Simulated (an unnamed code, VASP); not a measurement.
## CuO in VASP and in the unnamed code

Contents of INCAR:

```
  PREC = Accurate
  ENCUT = 520
  EDIFF = 1E-6
  ISMEAR = -1
  SIGMA = 0.05
  LREAL = F
  LASPH = T
  NELM = 60
  ALGO = Normal
  ISIF = 2
  LWAVE = F
  LCHARG = T
  GGA = PE
  LELF = T
  LVHAR = T
  NBANDS = 25
```

The input KPOINTS:

```
regular mesh
0
Gamma
  9 9 5
```

POSCAR

```
CuO
1.0
    3.2209030567      0.0000000000      0.0000000000
   -1.6104515235      2.7893838657      0.0000000000
    0.0000000000      0.0000000000      5.2750955479
Cu O
2 2
Direct
    0.6666666667      0.3333333333      0.0000000000
    0.3333333333      0.6666666667      0.5000000000
    0.6666666667      0.3333333333      0.6252000000
    0.3333333333      0.6666666667      0.1252000000
```

input.yaml

```yaml
crystal:
  lattice:
    - [3.2209030567, 0.0, 0.0]
    - [-1.6104515235, 2.7893838657, 0.0]
    - [0.0, 0.0, 5.2750955479]
  atoms:
    - { symbol: Cu, position: [0.6666666667, 0.3333333333, 0.0] }
    - { symbol: Cu, position: [0.3333333333, 0.6666666667, 0.5] }
    - { symbol: O, position: [0.6666666667, 0.3333333333, 0.6252] }
    - { symbol: O, position: [0.3333333333, 0.6666666667, 0.1252] }
hamiltonian:
  xc: pbe
  pseudopotentials: { kind: paw }
kpoints:
  mp_grid: { grid: [9, 9, 5] }
scf:
  occupations: { method: fermi_dirac, width: 0.05 }
output:
  forces: true
  stress: true
  eigenvalues: true
  write_density: true
  write_potential: true
  elf: true
  volumetric_format: npy
```

Measurements of this composition are mostly on another form, of space group No. 15.

Alike in both runs: task single point; functional PBE; k mesh 9 × 9 × 5; occupations fermi-dirac, width 0.05 eV; no spin polarisation.

```csv
,VASP,unnamed code
version,VASP 6.6.1,unnamed code
potentials or method,"VASP PAW PBE potentials, release 64 (Cu, O)",unnamed-code PAW
plane-wave cutoff (eV),520,420
valence electrons in the cell,34,50
```

```csv
,VASP,unnamed code,unnamed code less VASP
gap on the k mesh at the Fermi level (eV),none,none,-
pressure (GPa),-2.0,-2.5,-0.54
largest component of the traceless stress (GPa),1.25,1.30,+0.046
rms of the force components (eV/Å),0.057,0.059,+0.0014
```

Atom by atom the forces differ by 0.001 eV/Å (rms over components). A gap of «none» marks a metal or a gap that the smearing closes. With one functional, cell and mesh, what is left measures potentials, basis and numerics. The two sets of potentials don't hold the same shells in valence.

Caveats: the run has no spin polarisation; semilocal functionals often make such compounds metallic where correlation or magnetic order opens a gap, which also shifts bond lengths; the pressure holds a Pulay correction of +0.6 GPa for the finite cutoff (unnamed code).

Run times:

- unnamed code: 6.8 s of wall time on 2 threads of an AMD EPYC (Zen 3), started by `dft run input.yaml --threads 2 --pin off --max-ram 5632MiB --backend cpu --events-out ev --progress --plain --runs-dir out`.

Each time is that of a single run on a shared host, so it is rough. A run may also have computed things that aren't shown. The unnamed code was a development build. These times show the scale of the cost.
